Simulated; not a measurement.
A trial form of B3As5

Level of theory: DFT PBE, scalar-relativistic, plane waves, PAW. Cutoff 420 eV, Gaussian smearing, Γ-centred meshes. Cell and atoms relax first on a coarse mesh, the cell is then made exact in the group found at 0.06 to 0.08 Å, and last on a converged mesh; the steps can't lower the symmetry of their start. No spin polarisation.

The guess for B3As5 was proposed by analogy with related compounds (P3m1, No. 156). Its size is a guess.

Space group P3m1 (No. 156). a = 3.420 Å, b = 3.420 Å, c = 13.000 Å, α = 90.00°, β = 90.00°, γ = 120.00°
```json
{"atom": "B", "site": "1b", "symmetry": "3m.", "x": "0.3333", "y": "0.6667", "z": "0.0500"}
{"atom": "B", "site": "1c", "symmetry": "3m.", "x": "0.6667", "y": "0.3333", "z": "0.2600"}
{"atom": "B", "site": "1a", "symmetry": "3m.", "x": "0.0000", "y": "0.0000", "z": "0.6915"}
{"atom": "As", "site": "1a", "symmetry": "3m.", "x": "0.0000", "y": "0.0000", "z": "0.0000"}
{"atom": "As", "site": "1b", "symmetry": "3m.", "x": "0.3333", "y": "0.6667", "z": "0.2100"}
{"atom": "As", "site": "1c", "symmetry": "3m.", "x": "0.6667", "y": "0.3333", "z": "0.4200"}
{"atom": "As", "site": "1b", "symmetry": "3m.", "x": "0.3333", "y": "0.6667", "z": "0.7415"}
{"atom": "As", "site": "1a", "symmetry": "3m.", "x": "0.0000", "y": "0.0000", "z": "0.5315"}
```

Formation energies are uncorrected and refer to the elements' standard structures at the same level.

Q: What does it relax into?

A: The symmetry stays P3m1 (No. 156). The volume per atom grows by 1.1 %, from 16.5 to 16.6 Å³. The shortest distance goes from 2.08 Å (B–As) to 2.07 Å (B–As). Conventional cell: a = 3.452 Å, c = 12.897 Å. B on its first site is surrounded by 4 As at 2.10–2.11 Å; B on its second site is surrounded by 4 As at 2.10–2.13 Å; around B on its third site lie 3 As at 2.07 Å and 1 As at 2.26 Å; around As on its first site lie 3 B at 2.10 Å; around As on its second site lie 4 B at 2.10–2.11 Å; 3 more sites not described.

```
CELL_PARAMETERS angstrom
3.45211 0.00000 0.00000
-1.72606 2.98962 0.00000
0.00000 0.00000 12.89686
ATOMIC_POSITIONS crystal
B 0.33333 0.66667 0.03958
B 0.66667 0.33333 0.25493
B 0.00000 0.00000 0.70981
As 0.00000 0.00000 0.98870
As 0.33333 0.66667 0.20340
As 0.66667 0.33333 0.41993
As 0.33333 0.66667 0.75362
As 0.00000 0.00000 0.53453
```

Q: How does it come out in energy, and is it a metal?

A: The energy over the elements is +0.29 eV/atom and the gap on the 12×12×4 mesh of the 8-atom cell is 0 eV (a metal).

The separate elements lie lower, so it is unstable against them.

The last run used Gaussian smearing of 0.10 eV. No dispersion correction is applied, so the spacing and binding between layers, chains or molecules are poorly described. The reference form of As is held partly by dispersion forces, which this level lacks. Symmetry constrained the relaxation, so the result can be a saddle point. Another cell of the same search, in P3m1, lies 154 meV/atom lower, so this cell isn't the stable form at this level.

Cost: 3 of the runs behind this (PBE cell relaxation; inputs of 8 atoms) took 20 s to 2.6 min of wall time each, on one thread of Intel Xeon 6975P-C (Granite Rapids). Launch command: `dft run input.yaml --threads 1 --pin off --max-ram 2560MiB --backend cpu --events-out ev --progress --plain --runs-dir out`. The hosts were shared, so the times are rough. The program was a development build.
